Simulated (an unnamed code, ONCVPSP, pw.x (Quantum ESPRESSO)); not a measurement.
## What a changed setting does to a pw.x run (diamond Si)

Potential: optimised norm-conserving Vanderbilt (ONCV), ONCVPSP 4.0.1.1 (patched build), PBEsol; core [Ne], reference 3s1.75 3p2.25; waves: 3s: rc 1.80 bohr, ncon 4, nbas 8, qcut 4.6 1/bohr, 1 projector; 3p: rc 2.40 bohr, ncon 4, nbas 9, qcut 3.1 1/bohr, 3 projectors, debl 0.9 Ha; d scattering state at 0.19 Ha: rc 2.15 bohr, ncon 3, nbas 8, qcut 4.5 1/bohr, 2 projectors, debl 3.1 Ha; local part: polynomial inside 1.40 bohr (lpopt 3, dvloc0 4 Ha); core correction: Teter function fitted to the true core (icmod 2), fcfact 0.2.

The reference run (k-mesh 9³, cutoffs 50/200 Ry, Fermi–Dirac 0.01 Ry, mixing_beta 0.4, conv_thr 1e-9, no spin) gives -0.03 GPa at 20.005 Å³/atom, where all-electron LAPW gives 0.14 GPa. This run, with its own iteration cap, changes electron_maxstep to 6, a wrong or extreme entry chosen on purpose.

```
&control
  calculation='scf', prefix='x', pseudo_dir='./', outdir='./tmp', tstress=.true., disk_io='none'
/
&system
  ibrav=0, nat=2, ntyp=1, ecutwfc=50, ecutrho=200, nbnd=11,
  occupations='smearing', smearing='fd', degauss=0.01
/
&electrons
  conv_thr=1e-09, mixing_beta=0.4, electron_maxstep=6
/
ATOMIC_SPECIES
Si 1.0 Si.UPF
CELL_PARAMETERS angstrom
  0.00000000 2.71464380 2.71464380
  2.71464380 0.00000000 2.71464380
  2.71464380 2.71464380 0.00000000
ATOMIC_POSITIONS crystal
Si 0.0000 0.0000 0.0000
Si 0.2500 0.2500 0.2500
K_POINTS automatic
9 9 9 0 0 0
```

```bash
pw.x < Si.scf.in > Si.scf.out
```

Q: How does the run end?

A: It does not reach self-consistency within its iteration cap.

```
Message from routine setup:
     using ibrav=0 with symmetry is DISCOURAGED, use correct ibrav instead
     lattice parameter (alat)  =       7.2548  a.u.
     unit-cell volume          =     270.0009 (a.u.)^3
     number of electrons       =         8.00
     number of Kohn-Sham states=           11
     kinetic-energy cutoff     =      50.0000  Ry
     charge density cutoff     =     200.0000  Ry
     scf convergence threshold =      1.0E-09
     Exchange-correlation= PBESOL
     number of k points=    35  Fermi-Dirac smearing, width (Ry)=  0.0100
     iteration #  1     ecut=    50.00 Ry     beta= 0.40
     total energy              =     -18.16968702 Ry
     estimated scf accuracy    <       0.06660688 Ry
     iteration #  2     ecut=    50.00 Ry     beta= 0.40
     total energy              =     -18.16548727 Ry
     estimated scf accuracy    <       0.01662843 Ry
     iteration #  3     ecut=    50.00 Ry     beta= 0.40
     total energy              =     -18.16656048 Ry
     estimated scf accuracy    <       0.00023725 Ry
     iteration #  4     ecut=    50.00 Ry     beta= 0.40
     total energy              =     -18.16658157 Ry
     estimated scf accuracy    <       0.00000122 Ry
     iteration #  5     ecut=    50.00 Ry     beta= 0.40
     total energy              =     -18.16658212 Ry
     estimated scf accuracy    <       0.00000012 Ry
     iteration #  6     ecut=    50.00 Ry     beta= 0.40
     total energy              =     -18.16658213 Ry
     estimated scf accuracy    <          3.9E-09 Ry
     convergence NOT achieved after   6 iterations: stopping
     Message from routine punch:
     Nothing written, as per user request (disk_io='none')
```

The run took about 5.1 s on one core of a shared host (Intel(R) Xeon(R) 6975P-C, 192 threads, 1512 GiB, load 56).

The version of Quantum ESPRESSO was 7.5.
